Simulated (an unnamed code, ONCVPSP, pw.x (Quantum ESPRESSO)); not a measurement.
## From atom to crystal: ONCV potential for W

* Element: W
* Generator: ONCVPSP 4.0.1.1 (patched build)
* Type: optimised norm-conserving Vanderbilt (ONCV)
* Functional: PBE
* Relativity: scalar-relativistic
* Frozen core: [Kr] 4d10 4f14
* Valence charge: 14
* Reference configuration: 5s2 5p6 5d4 6s2
* Partial waves: 5s+6s: rc 2.00 bohr, ncon 4, nbas 8, qcut 5.8 1/bohr, 2 projectors; 5p: rc 1.60 bohr, ncon 4, nbas 8, qcut 7.3 1/bohr, 2 projectors, debl 2.7 Ha; 5d: rc 2.80 bohr, ncon 4, nbas 8, qcut 4.5 1/bohr, 2 projectors, debl 2.6 Ha
* Local potential: polynomial inside 1.25 bohr (lpopt 5, dvloc0 1 Ha)
* Core correction: polynomial model core, fcfact 0.5

Atomic tests: cutoffs needed: 20 Ha and 25 Ha (the cutoffs (Ha) at which the residual kinetic energy of the hardest occupied pseudo-wave falls to 1 and 0.1 mHa per electron); ghost test: no bound ghost flagged; GHOST(+) flagged for s at 103.3 eV; largest excitation error: -39 meV (all-electron minus pseudo) for 5s2 5p6 5d3 6s0, out of 4 test configurations.

Crystal test: fcc W in pw.x 7.5, no spin, 14³ k-points, Fermi–Dirac smearing 0.01 Ry, cutoffs 60/240 Ry. The reference is all-electron LAPW (unnamed code) with the same functional, mesh and smearing; V0 and B0 come from Birch–Murnaghan fits to the pressures at five volumes. Errors are pseudo minus all-electron; Δ is the rms difference of the E(V) curves that follow from these fits, minima aligned, over ±6 % about the mean V0. Mesh and smearing are coarse, so the numbers serve the comparison and aren't converged zero-temperature values; the lattice is a test structure that the element need not adopt.

All-electron: a0 = 4.039 Å (V0 = 16.47 Å³/atom), B0 = 280.9 GPa.

Task: How far does the potential miss the all-electron equation of state?

Result: mean pressure error (GPa): -2.88; a0 (Å): 4.025; a0 error (%): -0.35; B0 error (%): -2.3; Δ (meV/atom): 10.6.

| V (Å³/atom) | P all-electron (GPa) | P pseudo (GPa) |
| --- | --- | --- |
| 15.654 | 15.90 | 12.06 |
| 16.066 | 7.42 | 4.15 |
| 16.478 | -0.06 | -2.89 |
| 16.890 | -6.66 | -9.06 |
| 17.302 | -12.47 | -14.53 |

Task: At the middle volume, how do free energy and pressure move when the wave cutoff is lowered (ecutrho kept at four times it)?

Result:

| cutoff (Ry) | shift of F (meV/atom) | shift of P (GPa) |
| --- | --- | --- |
| 27 | +923.2 | +3.67 |
| 36 | +367.3 | -14.05 |
| 48 | +28.2 | -2.64 |

The run at the middle volume (104 k-points, 7 iterations) took about 17 s on one core of a shared host (Neoverse-V2, 96 threads, 742 GiB, load 93).
